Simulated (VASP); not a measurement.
# Si: surface energy

Si, slab, 7 atoms in the cell. PBEsol; PAW potentials Si (PBE set).

Crystal: Si, P6/mmm; Vacuum (Å): 12; k-point spacing in the plane (1/Å): 0.25; Face: (0 0 1); Atomic planes: 7; Free planes on each face: all; Starting cell: bulk cell relaxed first with the same functional.

## Input

INCAR.step1:
```
  PREC = Accurate
  ENCUT = 370
  EDIFF = 1E-7
  ISMEAR = 1
  SIGMA = 0.1
  LREAL = F
  LASPH = T
  ALGO = Normal
  NELM = 120
  LWAVE = F
  LCHARG = F
  GGA = PS
  KPAR = 4
```

INCAR.step3, as INCAR.step1 but for:
```
+ LVHAR = T
+ LVACPOTAV = T
+ LDIPOL = T
+ IDIPOL = 3
+ DIPOL = 0.5 0.5 0.5
+ IBRION = 2
+ NSW = 80
+ EDIFFG = -0.005
+ ISIF = 2
```

KPOINTS.step1:
```
Automatic mesh
0
Gamma
  12 12 22
  0 0 0
```

KPOINTS.step2:
```
Automatic mesh
0
Gamma
  12 12 1
  0 0 0
```

POSCAR.step1:
```
Si
1.0
    2.6268633307      0.0000000000      0.0000000000
   -1.3134316654      2.2749303766      0.0000000000
    0.0000000000      0.0000000000      2.4669412084
Si
1
Direct
    0.0000000000      0.0000000000      0.0000000000
```

POSCAR.step2:
```
Si
1.0
    2.6268633307      0.0000000000      0.0000000000
   -1.3134316654      2.2749303766      0.0000000000
    0.0000000000      0.0000000000     26.8016472503
Si
7
Direct
    0.0000000000      0.0000000000      0.2238668371
    0.0000000000      0.0000000000      0.3159112248
    0.0000000000      0.0000000000      0.4079556123
    0.0000000000      0.0000000000      0.5000000000
    0.0000000000      0.0000000000      0.5920443877
    0.0000000000      0.0000000000      0.6840887752
    0.0000000000      0.0000000000      0.7761331629
```

Commands (each step's output is kept before the next begins):
```
cat potpaw_PBE.64/Si/POTCAR > POTCAR
cp INCAR.step1 INCAR
cp KPOINTS.step1 KPOINTS
cp POSCAR.step1 POSCAR
mpirun -np 4 vasp_std > vasp.out
rm WAVECAR CHG
cp KPOINTS.step2 KPOINTS
cp POSCAR.step2 POSCAR
mpirun -np 4 vasp_std > vasp.out
rm WAVECAR CHG
cp INCAR.step3 INCAR
mpirun -np 4 vasp_std > vasp.out
```

## Result

- Surface energy (J/m²): 1.40
- Surface energy, atoms not relaxed (J/m²): 1.40
- Work function, upper and lower face (eV): 4.21, 4.21

Work function: 4.21 eV on both faces.

Spacings from the top against the bulk: -0.3 %, +0.2 %, -0.9 %.

VASP 6.6.1 took 106 s on 4 cores (Intel Xeon Platinum 8375C @ 2.90GHz (Ice Lake)), a shared host.
